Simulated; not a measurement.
# AlN: a trial structure relaxed

The task: take a trial cell of AlN to zero force and stress.

Computed with an electronic-structure code (DFT PBE, scalar-relativistic, plane waves, PAW, unless a step's input says otherwise).

### Step 1. The structure to begin with

It takes space group Pnma (No. 62, orthorhombic). Conventional cell: a = 4.517 Å, b = 2.944 Å, c = 4.788 Å, α = 90.00°, β = 90.00°, γ = 90.00°. Al (site symmetry m) has 4 N at 1.69 to 1.87 Å as nearest neighbours. N (site symmetry m) is surrounded by 4 Al at 1.69 to 1.87 Å.

As a file:

```
Al N
1.0
     4.51730    0.00000    0.00000
     0.00000    2.94450    0.00000
     0.00000    0.00000    4.78804
Al N
4 4
Cartesian
  0.4517 0.7361 3.1601
  1.8069 2.2084 0.7661
  2.7104 0.7361 4.0220
  4.0656 2.2084 1.6279
  3.2525 0.7361 2.4180
  3.5235 2.2084 0.0239
  0.9938 0.7361 4.7641
  1.2648 2.2084 2.3701
```

A structure generator made this guess: 4-connected net, two elements alternating (Pnma, No. 62). Its size is a rough estimate.

### Step 2. A first look at the guess

input.yaml

```yaml
crystal:
  lattice:
    - [4.51729795, 0.0, 0.0]
    - [0.0, 2.94449904, 0.0]
    - [0.0, 0.0, 4.78803864]
  atoms:
    - { symbol: Al, position: [0.10000002, 0.25, 0.66] }
    - { symbol: Al, position: [0.39999998, 0.75, 0.16] }
    - { symbol: Al, position: [0.60000002, 0.25, 0.84] }
    - { symbol: Al, position: [0.89999998, 0.75, 0.34] }
    - { symbol: "N", position: [0.72, 0.25, 0.505] }
    - { symbol: "N", position: [0.78, 0.75, 0.005] }
    - { symbol: "N", position: [0.22, 0.25, 0.995] }
    - { symbol: "N", position: [0.28, 0.75, 0.495] }
basis:
  ecutwfc: 420
kpoints:
  mp_grid: { grid: [4, 6, 4] }
hamiltonian:
  xc: pbe
scf:
  occupations: { method: gaussian, width: 0.1 }
  lower_state_search: "off"
output:
  forces: true
  stress: true
  eigenvalues: true
```

The run is started by

```console
dft run input.yaml --threads 1 --pin off --max-ram 2560MiB --backend cpu --events-out ev --progress --plain --runs-dir out
```

Log (excerpt; [...] marks lines left out):

```text
Warning: RAYON_NUM_THREADS=1 ignored (pool sized by the plan → 1); use --threads N
[...]
Pseudopotentials: kind: paw
Pseudopotential: Al, paw, valence charge 3, recommended cutoff 420 eV (normal), Al.paw
Pseudopotential: N, paw, valence charge 5, recommended cutoff 420 eV (normal), N.paw
Functional definition: PBE
[...]
Crystal: 8 atoms, lattice volume = 63.687 Å³
Basis set: ecut = 420 eV, 1215 PW (Γ), exchange–correlation on 64×40×72 points (8 copies of the dense FFT grid, shifted against one another)
Bands: 24, of which v1, the nominal top of the filled ones, is band 16 counted from 1 (15 counted from 0)
Symmetry: 8 space group operations
Space group: Pnma (ITA 62), of the structure as read, at distance tolerance 4.0e-5 Å
k-points: 36 of 96
[...]
SCF iter   1: F=—  HF=-3687.143399 eV  |F-HF|=—  |Δ(HF+E_count)|=         —  Δρ=7.86e-3  dr2=3.74e-2  ethr=1.77e-3  ⟨swp⟩=5.8  Hψ=4807  notcnv=0  defer=10
[...]
SCF iter   6: F=-3687.130306 eV  HF=-3687.130306 eV  |F-HF|=1.97e-9  |Δ(HF+E_count)|=   4.46e-9  Δρ=3.37e-6  dr2=2.39e-9  ethr=1.50e-10  ⟨swp⟩=2.0  Hψ=2717  notcnv=0
[...]
SCF converged after 6 iterations
Free energy (F): -3687.130306 eV
[...]
E sigma→0 (E₀):  -3687.130306 eV
Fermi energy:    12.744707 eV
[...]
--- Forces (eV/Å), atoms counted from 1 ---
  atom   1  Al     0.96070749    -0.00000000    -0.29102465
  atom   2  Al    -0.96070749     0.00000000    -0.29102465
  atom   3  Al     0.96070749     0.00000000     0.29102465
  atom   4  Al    -0.96070749     0.00000000     0.29102465
  atom   5  N      4.04395627     0.00000000    -2.92441806
  atom   6  N     -4.04395627     0.00000000    -2.92441806
  atom   7  N      4.04395627     0.00000000     2.92441806
  atom   8  N     -4.04395627     0.00000000     2.92441806
[...]
--- Stress (GPa, compression-positive) ---
       84.629686       0.000000       0.000000
        0.000000      67.557628       0.000000
        0.000000       0.000000      90.456184
  P = ⅓ Tr σ = 80.8812 GPa (808.812 kbar)
--- Band table (eV; the first three rows and the last of 36) ---
  k-point 0: bands = ["-6.4434", "-3.6568", "-3.0886", "-1.5412", "2.9480", "3.2139", "5.9967", "6.2980", "7.8187", "9.4852", "9.7032", "10.0695", "10.5397", "11.4560", "11.5174", "11.9145", "13.5750", "16.5322", "16.5435", "18.3574", "19.4611", "20.8368", "21.2901"]
[...]
```

It took 2.5 s on 1 thread of Arm Neoverse V2, shared host; peak memory 0.31 GiB.

From the probe: pressure 80.9 GPa, largest force 4.99 eV/Å, gap on this mesh 1.66 eV. A guess like this is first relaxed loosely on the coarse mesh.

### Step 3. Coarse relaxation

Changes to input.yaml since step 2:

```diff
@@ -27 +27,6 @@
   eigenvalues: true
+relax:
+  adjacent_minimum: "off"
+  f_tol: 0.04
+  max_steps: 70
+  cell: { stress_tol: 0.4 }
```

The run is started by

```console
dft run input.yaml --threads 1 --pin off --max-ram 2560MiB --backend cpu --events-out ev --progress --plain --runs-dir out
```

Log:

```text
Warning: RAYON_NUM_THREADS=1 ignored (pool sized by the plan → 1); use --threads N
Engine: dft, aarch64-unknown-linux-gnu
[... 4 set-up lines as earlier in the session ...]
  parameter kappa = 0.804
  parameter beta = 0.06672455060314922
  exchange = pbe_x(kappa = kappa, mu = beta*pi^2/3)
  correlation = pbe_c(beta = beta)
Crystal: 8 atoms, lattice volume = 63.687 Å³
Basis set: ecut = 420 eV, 1215 PW (Γ), exchange–correlation on 64×40×72 points (8 copies of the dense FFT grid, shifted against one another)
Bands: 24, of which v1, the nominal top of the filled ones, is band 16 counted from 1 (15 counted from 0)
[... 2 set-up lines as earlier in the session ...]
k-points: 36 of 96
Non-local potential: Al, projectors of the file, l = 0: 2, l = 1: 2, l = 2: 1
Non-local potential: N, projectors of the file, l = 0: 2, l = 1: 2, l = 2: 1
PAW form: soft (Blöchl's): semilocal exchange-correlation on the pseudo side does not see the compensation charge
PAW one-centre angular grid: Al, 110 points (default); XC on 64 Gauss nodes
PAW one-centre angular grid: N, 110 points (default); XC on 64 Gauss nodes
Initial density: superposition of atomic densities (neutral atoms: chi_scale 0, normalization atom), corrected by the library's trained network
Initial wavefunctions: pseudopotential atomic-orbital guess
Functional: x = pbe(κ = 0.804, μ = 0.2195149727645171), c = pbe(β = 0.06672455060314922)
SCF iter   1: F=—  HF=-3687.143399 eV  |F-HF|=—  |Δ(HF+E_count)|=         —  Δρ=7.86e-3  dr2=3.74e-2  ethr=1.77e-3  ⟨swp⟩=5.8  Hψ=4807  notcnv=0  defer=10
preconditioner: auto → none  [insulator: Δε(μ)=1.564 eV  Ē_g=14.198 eV  σ=0.100 eV  W_gap=1.00  n_scr=10 (ndim 8)  ℏωp=26.3 eV  f_vac=0.000  D(μ)=0.00/eV (n_scr^D=0)  ε∞_Penn≈4.4]
SCF iter   2: F=—  HF=-3687.130648 eV  |F-HF|=—  |Δ(HF+E_count)|=   1.28e-2  Δρ=2.21e-3  dr2=1.70e-3  ethr=1.17e-4  ⟨swp⟩=2.5  Hψ=1632  notcnv=0  defer=10
SCF iter   3: F=—  HF=-3687.130437 eV  |F-HF|=—  |Δ(HF+E_count)|=   2.11e-4  Δρ=6.93e-4  dr2=1.12e-4  ethr=5.32e-6  ⟨swp⟩=2.2  Hψ=1333  notcnv=0  defer=10
SCF iter   4: F=—  HF=-3687.130456 eV  |F-HF|=—  |Δ(HF+E_count)|=   1.97e-5  Δρ=3.69e-5  dr2=3.39e-7  ethr=3.49e-7  ⟨swp⟩=2.0  Hψ=1326  notcnv=0  defer=10
SCF iter   5: F=—  HF=-3687.130306 eV  |F-HF|=—  |Δ(HF+E_count)|=   1.50e-4  Δρ=9.90e-6  dr2=4.80e-8  ethr=3.13e-10  ⟨swp⟩=7.4  Hψ=4565  notcnv=0
SCF iter   6: F=-3687.130306 eV  HF=-3687.130306 eV  |F-HF|=1.97e-9  |Δ(HF+E_count)|=   4.46e-9  Δρ=3.37e-6  dr2=2.39e-9  ethr=1.50e-10  ⟨swp⟩=2.0  Hψ=2752  notcnv=0
SCF 1 converged in 6 iterations: F = -3687.130306 eV  dr2 = 2.39e-9
relax step   1: F+E_penalty+E_count = -3687.13030601 eV  Δ(F+E_penalty+E_count) = +0.000e0 eV  max|allowed force component| = 4.044e0 eV/Å  Δτ_max = 0.0000 Å  P = +80.881 GPa  Ω = 63.687 Å³  (6 SCF iters, dr2 threshold 1.00e-7 eV, accepted)
Crystal: 8 atoms, lattice volume = 70.613 Å³
Basis set: ecut = 420 eV, 1385 PW (Γ), exchange–correlation on 64×40×72 points (8 copies of the dense FFT grid, shifted against one another)
Initial density: handed on by an earlier stage of this run
Initial wavefunctions: those handed on with the density
iter 1 solved again at ethr=1.23e-3 eV; its pass at ethr=3.10e-3 eV (dr2=3.94e-1 eV) is discarded
SCF iter   1: F=—  HF=-3691.245328 eV  |F-HF|=—  |Δ(HF+E_count)|=         —  Δρ=2.25e-2  dr2=3.94e-1  ethr=1.23e-3  ⟨swp⟩=1.2  Hψ=5538  notcnv=0
preconditioner: auto → none  [insulator: Δε(μ)=2.124 eV  Ē_g=13.673 eV  σ=0.100 eV  W_gap=1.00  n_scr=10 (ndim 8)  ℏωp=25.0 eV  f_vac=0.000  D(μ)=0.00/eV (n_scr^D=0)  ε∞_Penn≈4.3]
SCF iter   2: F=—  HF=-3691.125792 eV  |F-HF|=—  |Δ(HF+E_count)|=   1.20e-1  Δρ=7.02e-3  dr2=2.12e-2  ethr=1.23e-3  ⟨swp⟩=2.1  Hψ=1565  notcnv=0
SCF iter   3: F=—  HF=-3691.122797 eV  |F-HF|=—  |Δ(HF+E_count)|=   2.99e-3  Δρ=2.40e-3  dr2=2.09e-3  ethr=6.64e-5  ⟨swp⟩=1.4  Hψ=1018  notcnv=0
SCF iter   4: F=—  HF=-3691.122821 eV  |F-HF|=—  |Δ(HF+E_count)|=   2.40e-5  Δρ=1.56e-4  dr2=9.67e-6  ethr=6.54e-6  ⟨swp⟩=2.0  Hψ=1410  notcnv=0
SCF iter   5: F=—  HF=-3691.122659 eV  |F-HF|=—  |Δ(HF+E_count)|=   1.62e-4  Δρ=3.69e-5  dr2=3.61e-7  ethr=2.50e-9  ⟨swp⟩=4.4  Hψ=4455  notcnv=0
SCF iter   6: F=-3691.122660 eV  HF=-3691.122660 eV  |F-HF|=4.65e-9  |Δ(HF+E_count)|=   3.47e-7  Δρ=4.04e-6  dr2=5.38e-9  ethr=1.13e-9  ⟨swp⟩=1.7  Hψ=2728  notcnv=0
SCF 2 converged in 6 iterations: F = -3691.122660 eV  dr2 = 5.38e-9
relax step   2: F+E_penalty+E_count = -3691.12265953 eV  Δ(F+E_penalty+E_count) = -3.992e0 eV  max|allowed force component| = 2.144e0 eV/Å  Δτ_max = 0.1034 Å  P = +43.553 GPa  Ω = 70.613 Å³  energy of the carried Pulay correction = -2.502e-2 eV  (6 SCF iters, dr2 threshold 8.00e-7 eV, accepted)
Crystal: 8 atoms, lattice volume = 78.009 Å³
Basis set: ecut = 420 eV, 1535 PW (Γ), exchange–correlation on 64×40×72 points (8 copies of the dense FFT grid, shifted against one another)
iter 1 solved again at ethr=1.20e-3 eV; its pass at ethr=3.10e-3 eV (dr2=3.84e-1 eV) is discarded
SCF iter   1: F=—  HF=-3693.356280 eV  |F-HF|=—  |Δ(HF+E_count)|=         —  Δρ=2.01e-2  dr2=3.84e-1  ethr=1.20e-3  ⟨swp⟩=1.1  Hψ=5699  notcnv=0
preconditioner: auto → none  [insulator: Δε(μ)=2.944 eV  Ē_g=13.076 eV  σ=0.100 eV  W_gap=1.00  n_scr=10 (ndim 8)  ℏωp=23.8 eV  f_vac=0.000  D(μ)=0.00/eV (n_scr^D=0)  ε∞_Penn≈4.3]
SCF iter   2: F=—  HF=-3693.241088 eV  |F-HF|=—  |Δ(HF+E_count)|=   1.15e-1  Δρ=5.52e-3  dr2=1.79e-2  ethr=1.20e-3  ⟨swp⟩=2.1  Hψ=1567  notcnv=0
SCF iter   3: F=—  HF=-3693.238964 eV  |F-HF|=—  |Δ(HF+E_count)|=   2.12e-3  Δρ=1.91e-3  dr2=1.63e-3  ethr=5.60e-5  ⟨swp⟩=2.0  Hψ=1317  notcnv=0
SCF iter   4: F=—  HF=-3693.239083 eV  |F-HF|=—  |Δ(HF+E_count)|=   1.18e-4  Δρ=1.29e-4  dr2=1.07e-5  ethr=5.10e-6  ⟨swp⟩=2.0  Hψ=1411  notcnv=0
SCF iter   5: F=—  HF=-3693.238558 eV  |F-HF|=—  |Δ(HF+E_count)|=   5.24e-4  Δρ=3.95e-5  dr2=5.92e-7  ethr=2.50e-9  ⟨swp⟩=4.3  Hψ=4496  notcnv=0
SCF iter   6: F=-3693.238559 eV  HF=-3693.238559 eV  |F-HF|=7.08e-9  |Δ(HF+E_count)|=   4.37e-7  Δρ=5.46e-6  dr2=1.92e-8  ethr=1.85e-9  ⟨swp⟩=2.4  Hψ=2869  notcnv=0
SCF 3 converged in 6 iterations: F = -3693.238559 eV  dr2 = 1.92e-8
relax step   3: F+E_penalty+E_count = -3693.23855859 eV  Δ(F+E_penalty+E_count) = -2.116e0 eV  max|allowed force component| = 8.353e-1 eV/Å  Δτ_max = 0.0950 Å  P = +18.299 GPa  Ω = 78.009 Å³  energy of the carried Pulay correction = -4.906e-2 eV  (6 SCF iters, dr2 threshold 8.00e-7 eV, accepted)
[... from here on, the SCF cycles and remarks between the steps are left out ...]
relax step   4: F+E_penalty+E_count = -3694.19496189 eV  Δ(F+E_penalty+E_count) = -9.564e-1 eV  max|allowed force component| = 8.098e-1 eV/Å  Δτ_max = 0.1048 Å  P = +10.797 GPa  Ω = 82.916 Å³  energy of the carried Pulay correction = -6.369e-2 eV  (6 SCF iters, dr2 threshold 8.00e-7 eV, accepted)
relax step   5: F+E_penalty+E_count = -3695.15947851 eV  Δ(F+E_penalty+E_count) = -9.645e-1 eV  max|allowed force component| = 8.243e-1 eV/Å  Δτ_max = 0.1950 Å  P = -3.905 GPa  Ω = 92.064 Å³  energy of the carried Pulay correction = -8.854e-2 eV  (6 SCF iters, dr2 threshold 8.00e-7 eV, accepted)
relax step   6: F+E_penalty+E_count = -3695.45798748 eV  Δ(F+E_penalty+E_count) = -2.985e-1 eV  max|allowed force component| = 2.167e-1 eV/Å  Δτ_max = 0.1808 Å  P = +3.102 GPa  Ω = 88.385 Å³  energy of the carried Pulay correction = -7.890e-2 eV  (6 SCF iters, dr2 threshold 8.00e-7 eV, accepted)
relax step   7: F+E_penalty+E_count = -3695.47674165 eV  Δ(F+E_penalty+E_count) = -1.875e-2 eV  max|allowed force component| = 3.719e-2 eV/Å  Δτ_max = 0.0055 Å  P = -0.229 GPa  Ω = 89.717 Å³  energy of the carried Pulay correction = -8.244e-2 eV  (5 SCF iters, dr2 threshold 8.00e-7 eV, accepted)
relax step   8: F+E_penalty+E_count = -3695.47873636 eV  Δ(F+E_penalty+E_count) = -1.995e-3 eV  max|allowed force component| = 2.722e-3 eV/Å  Δτ_max = 0.0055 Å  P = -0.019 GPa  Ω = 89.597 Å³  energy of the carried Pulay correction = -8.212e-2 eV  (6 SCF iters, dr2 threshold 8.00e-7 eV, accepted)
relax step   9: F+E_penalty+E_count = -3695.91769443 eV  Δ(F+E_penalty+E_count) = -4.390e-1 eV  max|allowed force component| = 2.076e-2 eV/Å  Δτ_max = 0.0000 Å  P = +5.078 GPa  Ω = 89.597 Å³  stress off target by 6.46e0 GPa  SCF on the basis re-selected at this cell (its energy is not comparable with the rows above)  (6 SCF iters)
relax step  10: F+E_penalty+E_count = -3696.01508743 eV  Δ(F+E_penalty+E_count) = -9.739e-2 eV  max|allowed force component| = 3.063e-2 eV/Å  Δτ_max = 0.0443 Å  P = +1.994 GPa  Ω = 93.062 Å³  energy of the carried Pulay correction = -1.112e-2 eV  (6 SCF iters, dr2 threshold 8.00e-7 eV, accepted)
relax step  11: F+E_penalty+E_count = -3696.03871202 eV  Δ(F+E_penalty+E_count) = -2.362e-2 eV  max|allowed force component| = 1.282e-1 eV/Å  Δτ_max = 0.0463 Å  P = -0.283 GPa  Ω = 95.923 Å³  energy of the carried Pulay correction = -2.283e-2 eV  (6 SCF iters, dr2 threshold 8.00e-7 eV, accepted)
relax step  12: F+E_penalty+E_count = -3696.04329213 eV  Δ(F+E_penalty+E_count) = -4.580e-3 eV  max|allowed force component| = 1.271e-2 eV/Å  Δτ_max = 0.0122 Å  P = -0.013 GPa  Ω = 95.849 Å³  energy of the carried Pulay correction = -2.247e-2 eV  (6 SCF iters, dr2 threshold 8.00e-7 eV, accepted)
relax step  13: F+E_penalty+E_count = -3696.08920776 eV  Δ(F+E_penalty+E_count) = -4.592e-2 eV  max|allowed force component| = 1.048e-2 eV/Å  Δτ_max = 0.0000 Å  P = +0.293 GPa  Ω = 95.849 Å³  stress off target by 1.06e0 GPa  SCF on the basis re-selected at this cell (its energy is not comparable with the rows above)  (6 SCF iters)
relax step  14: F+E_penalty+E_count = -3696.09368138 eV  Δ(F+E_penalty+E_count) = -4.474e-3 eV  max|allowed force component| = 4.674e-3 eV/Å  Δτ_max = 0.0214 Å  P = +0.072 GPa  Ω = 96.566 Å³  energy of the carried Pulay correction = -1.852e-3 eV  (6 SCF iters, dr2 threshold 8.00e-7 eV, accepted)
iter 1 solved again at ethr=9.06e-8 eV; its pass at ethr=3.10e-3 eV (dr2=2.90e-5 eV) is discarded
SCF iter   1: F=—  HF=-3696.095328 eV  |F-HF|=—  |Δ(HF+E_count)|=         —  Δρ=9.30e-5  dr2=8.59e-7  ethr=9.06e-8  ⟨swp⟩=3.1  Hψ=7039  notcnv=0
preconditioner: auto → none  [insulator: Δε(μ)=3.486 eV  Ē_g=12.661 eV  σ=0.100 eV  W_gap=1.00  n_scr=16 (ndim 8)  ℏωp=21.4 eV  f_vac=0.000  D(μ)=0.00/eV (n_scr^D=0)  ε∞_Penn≈3.9]
SCF iter   2: F=—  HF=-3696.095971 eV  |F-HF|=—  |Δ(HF+E_count)|=   6.43e-4  Δρ=4.74e-5  dr2=1.99e-7  ethr=2.69e-9  ⟨swp⟩=2.0  Hψ=1434  notcnv=0
SCF iter   3: F=—  HF=-3696.095973 eV  |F-HF|=—  |Δ(HF+E_count)|=   1.96e-6  Δρ=4.47e-6  dr2=7.10e-9  ethr=6.23e-10  ⟨swp⟩=2.0  Hψ=1440  notcnv=0
iter 4 did not close the SCF: its close was put off for the readings that it lacked (scf_convergence_deferred on its scf_iter line)
SCF iter   4: F=-3696.095973 eV  HF=-3696.095973 eV  |F-HF|=5.88e-10  |Δ(HF+E_count)|=   1.50e-8  Δρ=9.74e-7  dr2=2.94e-10  ethr=2.22e-11  ⟨swp⟩=2.0  Hψ=1296  notcnv=0
iter 5 did not close the SCF: its close was put off for the readings that it lacked (scf_convergence_deferred on its scf_iter line)
SCF iter   5: F=-3696.095973 eV  HF=-3696.095973 eV  |F-HF|=4.68e-11  |Δ(HF+E_count)|=  5.95e-10  Δρ=2.96e-7  dr2=3.56e-11  ethr=1.00e-12  ⟨swp⟩=2.1  Hψ=1344  notcnv=0
SCF iter   6: F=-3696.095973 eV  HF=-3696.095973 eV  |F-HF|=9.09e-13  |Δ(HF+E_count)|=  5.23e-11  Δρ=3.98e-8  dr2=4.31e-13  ethr=1.00e-12  ⟨swp⟩=1.5  Hψ=2071  notcnv=0
SCF 15 converged in 6 iterations: F = -3696.095973 eV  dr2 = 4.31e-13
relax step  15: F+E_penalty+E_count = -3696.09597252 eV  Δ(F+E_penalty+E_count) = -2.291e-3 eV  max|allowed force component| = 4.040e-3 eV/Å  Δτ_max = 0.0000 Å  P = +0.085 GPa  Ω = 96.566 Å³  stress off target by 3.13e-1 GPa  SCF on the basis re-selected at this cell (its energy is not comparable with the rows above)  (6 SCF iters)
basis re-selected at this cell: Δ(F+E_penalty+E_count) = -2.291e-3 eV, ΔP = +0.013 GPa vs the last step (what re-selecting the basis moved, of the pressure what is left beyond the Pulay correction that the steps carried, after the strain that the cell walked since its last selection, with what the two solves' SCF thresholds leave and, on support functions, any second-order correction that the steps lacked; it is no measure of the basis error at this ecutwfc). This SCF's stress stands 3.13e-1 GPa from its target on what of the cell is left free (relax.cell.stress_tol is 4.00e-1 GPa) and its largest allowed force component is 4.04e-3 eV/Å (relax.f_tol is 4.00e-2 eV/Å): within both
SCF converged after 6 iterations
Free energy (F): -3696.095973 eV
Harris-Foulkes:  -3696.095973 eV  (|F-HF|=9.09e-13)
Internal energy: -3696.095973 eV  (E = F + TS)
E sigma→0 (E₀):  -3696.095973 eV
Fermi energy:    7.079158 eV
--- Per-component energies (eV) ---
  E_band       = 10.442149
  E_kinetic    = 633.584053
  E_local      = -1095.249208  (includes V_loc(G=0)·N_el)
  E_nonlocal   = 221.186175
  E_hartree    = 386.446409
  E_xc         = -405.566528
  E_vxc        = -429.386248  (∫ρ·V_xc dr)
  E_paw        = -2380.186788  (= ΣΔE_a)
  E_vpaw       = -92.585825  (= ΣTr[D̂ρ^β])
  E_aug_tail   = 0.000390  (compensation charges beyond the density's cutoff)
  E_ewald      = -1056.310475
  E_smearing   = -0.000000  (= −TS)
  E_closure    = 0.000000  (closes the sum)
  Σ components = -3696.095973   (vs F -3696.095973, Δ=0.00e0)
--- Forces (eV/Å), atoms counted from 1 ---
  atom   1  Al     0.00274748    -0.00000000    -0.00324648
  atom   2  Al    -0.00274748    -0.00000000    -0.00324648
  atom   3  Al     0.00274748     0.00000000     0.00324648
  atom   4  Al    -0.00274748     0.00000000     0.00324648
  atom   5  N     -0.00404048     0.00000000     0.00155277
  atom   6  N      0.00404048     0.00000000     0.00155277
  atom   7  N     -0.00404048    -0.00000000    -0.00155277
  atom   8  N      0.00404048    -0.00000000    -0.00155277
  max |Σ_I F_I| component: 1.73e-18 eV/Å
--- Stress (GPa, compression-positive) ---
        0.312665      -0.000000       0.000000
       -0.000000      -0.008071       0.000000
        0.000000       0.000000      -0.049608
  P = ⅓ Tr σ = 0.0850 GPa (0.850 kbar)
--- Band table (eV; the first three rows and the last of 36) ---
  k-point 0: bands = ["-9.3900", "-7.9723", "-7.5179", "-6.7950", "0.2408", "0.7532", "1.9675", "1.9747", "3.1147", "3.1259", "4.0346", "4.6175", "4.6636", "5.1954", "5.2000", "5.3339", "8.8198", "11.1702", "11.4540", "12.2033", "13.3788", "14.9764", "15.0113", "15.8580"]
  k-point 1: bands = ["-9.2246", "-8.2434", "-7.4035", "-6.8745", "0.0460", "1.2030", "1.5038", "2.4629", "3.2422", "3.8086", "3.8804", "4.0127", "4.7008", "4.8689", "5.0959", "5.1119", "9.6360", "11.1380", "11.9364", "12.3440", "13.5546", "14.4542", "14.8916", "15.1615"]
  k-point 2: bands = ["-8.7812", "-8.7812", "-7.1273", "-7.1273", "0.3608", "0.3608", "2.7025", "2.7025", "3.5426", "3.5426", "3.6495", "3.6495", "4.6959", "4.6959", "4.9052", "4.9052", "10.9096", "10.9096", "12.7262", "12.7262", "13.3915", "13.3915", "14.2633", "14.2633"]
  k-point 35: bands = ["-7.3730", "-7.3730", "-7.3730", "-7.3730", "0.2211", "0.2211", "0.2211", "0.2211", "3.7611", "3.7611", "3.7611", "3.7611", "4.2502", "4.2502", "4.2502", "4.2502", "11.4259", "11.4259", "11.4259", "11.4259", "14.0446", "14.0446", "14.0446", "14.0446"]
--- Relaxed structure (12 steps of the walk, 12 accepted, 3 SCFs on fresh bases) ---
  F+E_penalty+E_count = -3696.09597252 eV   max|allowed force component| = 4.040e-3 eV/Å   (the final SCF, on the basis selected at the relaxed cell)
  cell:  # Å, volume = 96.5655 Å³
    - [5.751518684133316, 6.535686471700787e-33, 6.538407875017931e-33]
    - [4.2601401888188396e-33, 3.2047329582375643, -1.4200467296062799e-33]
    - [6.237713485700527e-33, -2.309132561972409e-33, 5.238992560652525]
  atoms:
    - { symbol: Al, position: [0.1642791921549626, 0.25000000000000006, 0.5952124201681462] }
    - { symbol: Al, position: [0.33572080784503733, 0.7500000000000001, 0.09521242016814614] }
    - { symbol: Al, position: [0.6642791921549626, 0.25000000000000006, 0.9047875798318541] }
    - { symbol: Al, position: [0.8357208078450375, 0.7500000000000001, 0.404787579831854] }
    - { symbol: N, position: [0.8214544206818063, 0.25000000000000006, 0.5979329369691018] }
    - { symbol: N, position: [0.6785455793181938, 0.7500000000000001, 0.09793293696910174] }
    - { symbol: N, position: [0.3214544206818061, 0.25000000000000006, 0.9020670630308983] }
    - { symbol: N, position: [0.17854557931819393, 0.7500000000000001, 0.4020670630308982] }
```

Wall time 48 s (1 thread of Arm Neoverse V2, shared host); peak memory 0.37 GiB.

The steps of the relaxation:

| step | energy from step 1 (eV/cell) | largest force component (eV/Å) | pressure (GPa) | volume (Å³) |
| --- | --- | --- | --- | --- |
| 1 | 0.0000 | 4.0440 | 80.88 | 63.69 |
| 2 | -3.9924 | 2.1435 | 43.55 | 70.61 |
| 3 | -6.1083 | 0.8353 | 18.30 | 78.01 |
| 4 | -7.0647 | 0.8098 | 10.80 | 82.92 |
| 5 | -8.0292 | 0.8243 | -3.91 | 92.06 |
| 6 | -8.3277 | 0.2167 | 3.10 | 88.39 |
| 7 | -8.3464 | 0.0372 | -0.23 | 89.72 |
| 8 | -8.3484 | 0.0027 | -0.02 | 89.60 |
| 9 | -8.7874 | 0.0208 | 5.08 | 89.60 |
| 10 | -8.8848 | 0.0306 | 1.99 | 93.06 |
| 11 | -8.9084 | 0.1282 | -0.28 | 95.92 |
| 12 | -8.9130 | 0.0127 | -0.01 | 95.85 |
| 13 | -8.9589 | 0.0105 | 0.29 | 95.85 |
| 14 | -8.9634 | 0.0047 | 0.07 | 96.57 |
| 15 | -8.9657 | 0.0040 | 0.08 | 96.57 |

Step 1 is the start. Steps 9, 13, 15 each repeat the geometry before them on a plane-wave basis chosen anew, so the energy can jump there without any move.

|  | before | after | change |
| --- | --- | --- | --- |
| a (Å) | 4.517 | 5.752 | +27.3 % |
| b (Å) | 2.944 | 3.205 | +8.8 % |
| c (Å) | 4.788 | 5.239 | +9.4 % |
| volume (Å³/atom) | 7.96 | 12.07 | +51.6 % |
| shortest distance (Å) | 1.693 | 1.844 | +8.9 % |
| space group (0.01 Å) | Pnma | Pnma | same |

The run keeps the 8 symmetry operations of the start, so it could not have lowered the symmetry.

(Part 1 of 2 ends here.)
